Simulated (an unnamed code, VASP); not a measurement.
**PtSe2 in VASP and in the unnamed code**

```
Pt Se
1.0
     3.70618    0.00000    0.00000
    -1.85309    3.20965    0.00000
     0.00000    0.00000   32.00000
Pt Se
1 2
Direct
  0.00000 0.00000 0.50000
  0.33333 0.66667 0.54141
  0.66667 0.33333 0.45859
```

The cell was built by a generator and needn't be a form met in nature.

Alike in both runs: functional PBE; dispersion D3(BJ); k mesh 9 × 9 × 1; occupations gaussian, width 0.02 eV; no spin polarisation.

The unnamed code relaxed the structure, and its values are those at the end. VASP's run is a single point on that final structure, the one shown.

|  | VASP | unnamed code |
| --- | --- | --- |
| version | VASP 6.6.1 | unnamed code |
| potentials or method | VASP PAW PBE potentials, release 64 (Pt, Se) | scalar-relativistic, plane waves, PAW |
| plane-wave cutoff (eV) | 520 | 420 |
| valence electrons in the cell | 22 | 50 |

|  | VASP | unnamed code | unnamed code less VASP |
| --- | --- | --- | --- |
| gap on the k mesh at the Fermi level (eV) | 1.35 | 1.36 | +0.011 |
| least direct gap on the mesh (eV) | 1.58 | 1.59 | +0.008 |

The functional is the same, so the differences come from potentials, cutoffs and numerics. The two sets of potentials don't hold the same shells in valence.

Caveats: spin-orbit coupling is left out, which moves the levels of the heavy elements.

Cost of the runs:

|  | VASP | unnamed code |
| --- | --- | --- |
| wall time | not given | 64 s |
| run on | 1 core | 1 thread |
| processor | Intel Xeon 6975P-C (Granite Rapids) | Arm Neoverse V1 |
| launch command | `mpirun -np 1 vasp_std > vasp.out` | `dft run input.yaml --threads 1 --pin off --max-ram 3072MiB --backend cpu --events-out ev --progress --plain --runs-dir out` |

Each run was timed once on a shared host, so it is rough. The unnamed code's time covers its whole relaxation, of 6 steps. The unnamed code was a development build. These times show the scale of the cost.
